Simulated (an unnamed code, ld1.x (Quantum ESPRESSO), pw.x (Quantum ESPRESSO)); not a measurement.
Equation-of-state test of one TM potential (osmium)

osmium (Os), norm-conserving Troullier–Martins (Kleinman–Bylander form), made with ld1.x (Quantum ESPRESSO) 7.5 (PBE, scalar-relativistic). Core [Xe] 4f14, reference 5d6 6s2 6p0. Waves: 6s (bound): rc 2.20 bohr; 5d (bound): rc 2.40 bohr; 6p (bound, empty): rc 3.50 bohr. Local part: the p channel. Core correction: Bessel-smoothed model core inside 1.80 bohr.

Atomic tests: cutoffs needed: 35 Ry and 40 Ry (the cutoffs (Ry, on a coarse ladder) from which the occupation-weighted sum of valence levels, in a spherical-Bessel basis at the reference potential, stays within 10 and 1 mRy of its value at 400 Ry); ghost test: no extra level below or beside the all-electron valence levels (s, d, p, f tested) (spherical-Bessel basis up to 400 Ry, 20 bohr box); configuration tests: 1 of 7 tests not solved or not reliable.

Crystal test: bcc Os in pw.x 7.5, no spin, 15³ k-points, Fermi–Dirac smearing 0.01 Ry, cutoffs 50/200 Ry. The reference is all-electron LAPW (unnamed code) with the same functional, mesh and smearing; V0 and B0 come from Birch–Murnaghan fits to the pressures at five volumes. Errors are pseudo minus all-electron; Δ is the rms difference of the E(V) curves that follow from these fits, minima aligned, over ±6 % about the mean V0. Mesh and smearing are coarse, so the numbers serve the comparison and aren't converged zero-temperature values; the lattice is a test structure that the element need not adopt.

All-electron: a0 = 3.093 Å (V0 = 14.79 Å³/atom), B0 = 347.4 GPa.

Problem. How far does the potential miss the all-electron equation of state?

Solution. mean pressure error (GPa): +45.80. The pressure does not cross zero within the volumes sampled, so no fit is given. The largest radius (3.50 bohr) exceeds half the bond length (2.53 bohr), so the spheres overlap, which is one possible source of error among others. This is a poor potential for the solid. Atomic configuration tests: 1 of 7 tests not solved or not reliable.

```csv
V (Å³/atom),P all-electron (GPa),P pseudo (GPa)
14.054,20.14,76.22
14.424,9.33,59.62
14.794,-0.02,45.18
15.164,-8.10,32.60
15.534,-15.08,21.65
```

Problem. At the middle volume, how do free energy and pressure move when the wave cutoff is lowered (ecutrho kept at four times it)?

Solution.

```json
{"cutoff (Ry)": "22", "shift of F (meV/atom)": "+2649.5", "shift of P (GPa)": "-126.61"}
{"cutoff (Ry)": "30", "shift of F (meV/atom)": "+154.4", "shift of P (GPa)": "-13.52"}
{"cutoff (Ry)": "40", "shift of F (meV/atom)": "+2.6", "shift of P (GPa)": "+0.15"}
```

The run at the middle volume (120 k-points, 6 iterations) took about 7.5 s on one core of a shared host (Neoverse-V1, 32 threads, 247 GiB, load 8).
